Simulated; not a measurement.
## CaCu₂Ge₂: single run

Run with:

```bash
dft run input.yaml --threads 1 --pin off --max-ram 2560MiB --backend cpu --events-out ev --progress --plain --runs-dir out
```

The input file (plane waves):

```yaml
crystal:
  lattice:
    - [0.0, 4.199211, 0.0]
    - [4.199211, 0.0, 0.0]
    - [2.099605, 2.099605, -5.299928]
  atoms:
    - { symbol: Cu, position: [0.75, 0.25, 0.5] }
    - { symbol: Cu, position: [0.25, 0.75, 0.5] }
    - { symbol: Ge, position: [0.389, 0.389, 0.222] }
    - { symbol: Ge, position: [0.611, 0.611, 0.778] }
    - { symbol: Ca, position: [0.0, 0.0, 0.0] }
  symmetry: { tolerance: 0.0003 }
kpoints:
  mp_grid: { grid: [5, 5, 5], shift: [0, 0, 0] }
magnetization:
  spin_polarized: false
scf:
  occupations: { method: fermi_dirac }
  initial_density: { chi_scale: 0.1 }
hamiltonian:
  pseudopotentials: { kind: paw }
  xc: pbe
  dispersion: d3bj
basis:
  ecutwfc: 420
output:
  forces: true
  stress: true
  eigenvalues: true
```

Origin of the cell: a known structure type with other elements, at an estimated volume, so it need not be a known compound.

The smearing width isn't typed, so it takes its default of 0.1 eV.

Output (shortened):

```
Pseudopotentials: kind: paw
Pseudopotential: Cu, paw, valence charge 19, recommended cutoff 420 eV (normal), Cu.paw
Pseudopotential: Ge, paw, valence charge 14, recommended cutoff 420 eV (normal), Ge.paw
Pseudopotential: Ca, paw, valence charge 10, recommended cutoff 420 eV (normal), Ca.paw
Functional definition: PBE
  exchange = pbe_x(kappa = kappa, mu = beta*pi^2/3)
  correlation = pbe_c(beta = beta)
Crystal: 5 atoms, lattice volume = 93.456 Å³
Basis set: ecut = 420 eV, 1805 PW (Γ), exchange–correlation on 60×60×90 points (8 copies of the dense FFT grid, shifted against one another)
Bands: 46, of which v1, the nominal top of the filled ones, is band 38 counted from 1 (37 counted from 0)
Symmetry: 16 space group operations
Space group: I4/mmm (ITA 139), of the structure as read, at distance tolerance 1.4e-3 Å
[… 7 lines left out …]
Initial density: superposition of atomic densities (chi_scale 0.1, normalization cell, long waves kept (reshape's long-wave potential 0.01 eV rms))
Functional: x = pbe(κ = 0.804, μ = 0.219515), c = pbe(β = 0.066725)
SCF iter   1: F=—  HF=-23669.482618 eV  Δρ=3.93e-1  dr2=1.49e2
SCF iter   2: F=—  HF=-23663.170034 eV  Δρ=1.61e-1  dr2=2.40e1
SCF iter   3: F=—  HF=-23661.617221 eV  Δρ=7.67e-2  dr2=6.78e0  defer=6
SCF iter   4: F=—  HF=-23660.998461 eV  Δρ=3.58e-2  dr2=1.56e0  defer=11
SCF iter   5: F=—  HF=-23660.846074 eV  Δρ=1.53e-2  dr2=4.03e-1  defer=13
SCF iter   6: F=—  HF=-23660.780639 eV  Δρ=3.65e-3  dr2=3.38e-2  defer=19
SCF iter   7: F=—  HF=-23660.777310 eV  Δρ=3.03e-3  dr2=1.31e-2  defer=19
SCF iter   8: F=—  HF=-23660.775293 eV  Δρ=2.06e-3  dr2=4.71e-3  defer=19
SCF iter   9: F=—  HF=-23660.774509 eV  Δρ=4.99e-4  dr2=2.92e-4  defer=19
SCF iter  10: F=—  HF=-23660.774464 eV  Δρ=1.27e-4  dr2=1.29e-5  defer=19
SCF iter  11: F=—  HF=-23660.774498 eV  Δρ=1.53e-5  dr2=3.17e-7  defer=20
SCF iter  12: F=-23660.774498 eV  HF=-23660.774498 eV  Δρ=4.56e-6  dr2=3.43e-8
SCF 1 converged in 12 iterations: F = -23660.774498 eV  dr2 = 3.43e-8
SCF converged after 12 iterations
Free energy (F): -23660.774498 eV
Harris-Foulkes:  -23660.774498 eV  (|F-HF|=9.54e-9)
Internal energy: -23660.712366 eV  (E = F + TS)
E sigma→0 (E₀):  -23660.743432 eV
Entropy (-TS):   -0.062133 eV (-12.427 meV/atom)
Fermi energy:    10.625172 eV
--- Per-component energies (eV) ---
  E_band       = -1284.427979
  E_kinetic    = 1098.430219
  E_local      = -15940.535740  (includes V_loc(G=0)·N_el)
  E_nonlocal   = 1683.985067
  E_hartree    = 7002.874704
  E_xc         = -466.166055
  E_vxc        = -529.825775  (∫ρ·V_xc dr)
  E_paw        = -8228.135753  (= ΣΔE_a)
  E_vpaw       = -1602.234502  (= ΣTr[D̂ρ^β])
  E_aug_tail   = 0.000947  (compensation charges beyond the density's cutoff)
  E_ewald      = -8809.227106
  E_disp       = -1.938648  (pairwise vdW)
  E_smearing   = -0.062133  (= −TS)
  Σ components = -23660.774498   (vs F -23660.774498, Δ=0.00e0)
--- Forces (eV/Å), atoms counted from 1 ---
  atom   1  Cu    -0.000000     0.000000    -0.000000
  atom   2  Cu     0.000000    -0.000000     0.000000
  atom   3  Ge    -0.000000    -0.000000    -1.662330
  atom   4  Ge     0.000000     0.000000     1.662330
  atom   5  Ca     0.000000     0.000000     0.000000
  max |Σ_I F_I| component: 2.22e-16 eV/Å
--- Stress (GPa, compression-positive) ---
       -7.873818       0.000000       0.000000
        0.000000      -7.873818       0.000000
        0.000000       0.000000      -5.346984
  P = ⅓ Tr σ = -7.0315 GPa (-70.315 kbar)
```

Caveats: no moments, though an odd count or open d shells may carry them; the k mesh is coarse if the cell is a metal.

The run took 6.7 s on 1 thread of Arm Neoverse V1, on a shared host, peak memory 0.37 GiB, from the program's own first density.
